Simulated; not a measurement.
**BeH₂ (Pmma) at 3 levels of theory**

One geometry, relaxed with PBE; plane waves with PAW potentials, scalar-relativistic. No spin polarisation. Gaps are the least over mesh and band path; pressure is positive in compression.

```cif
data_structure
_symmetry_space_group_name_H-M 'Pmma'
_symmetry_Int_Tables_number 51
_cell_length_a 4.5135
_cell_length_b 6.3381
_cell_length_c 7.0101
_cell_angle_alpha 90.000
_cell_angle_beta 90.000
_cell_angle_gamma 90.000
_cell_volume 200.54
loop_
_atom_site_label
_atom_site_type_symbol
_atom_site_symmetry_multiplicity
_atom_site_Wyckoff_symbol
_atom_site_fract_x
_atom_site_fract_y
_atom_site_fract_z
_atom_site_occupancy
Be1 Be 4 k 0.75000 0.28558 0.10011 1
Be2 Be 2 e 0.25000 0.00000 0.61953 1
H1 H 4 g 0.00000 0.20758 0.00000 1
H2 H 2 f 0.75000 0.50000 0.15513 1
H3 H 4 k 0.75000 0.19798 0.28638 1
H4 H 2 c 0.50000 0.00000 0.50000 1
```

```tsv
level	cutoff (eV)	k mesh	gap (eV)	pressure (GPa)
PBE	420	6×4×4	5.81	0.0
```

What comes out on the same cell with r2SCAN, LDA?

```tsv
level	cutoff (eV)	k mesh	gap (eV)	pressure (GPa)
r2SCAN	500	6×4×4	6.28	-0.5
LDA	420	6×4×4	5.49	-1.4
```

The structure comes from a generated guess; another structure or a mixture of phases may lie lower.

Wall time of the runs with 18 atoms in the input, where recorded: PBE cell relaxation, 32 s; PBE single point, 55 s; LDA single point, 61 s; r2SCAN single point, 2 min. They ran on one thread of Intel Xeon Platinum 8488C (Sapphire Rapids). Each time covers all that its run computed. The hosts were shared with other jobs. The program was a development build.
